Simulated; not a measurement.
Crystal: NbTe2.

```xyz
3
Lattice="4.0629 0.0000 0.0000 -2.0314 3.5186 0.0000 0.0000 0.0000 6.5543" Properties=species:S:1:pos:R:3 pbc="T T T"
Nb    0.0000    0.0000    0.0000
Te    0.0000    2.3457    1.6517
Te    2.0314    1.1729    4.9026
```

Measurements of this composition are mostly on another form, of space group No. 12.

Program: an electronic-structure code. Alike in all runs: task single point; potentials or basis built-in PAW; cell as given; k mesh 5 × 5 × 3; cutoff (eV) 420; smearing gaussian 0.05 eV. Hardware: 2 threads of Arm Neoverse V2 (shared host).

Order these runs on this cell by their wall time, lowest first.
A. level PBEsol+U; spin collinear, random start; U Nb d U = 8 eV; hubbard projectors ortho-atomic (the default); double counting fll (the default)
B. level PBEsol; spin non-collinear, random start
C. level PBEsol; spin collinear, random start

C (2.5 s), B (6.2 s), A (23 s).

Caveats: the starting moments weren't kept (some runs); the magnetic or orbital state may not be the lowest (some runs); the U is typed as a test and isn't derived for this compound (some runs).
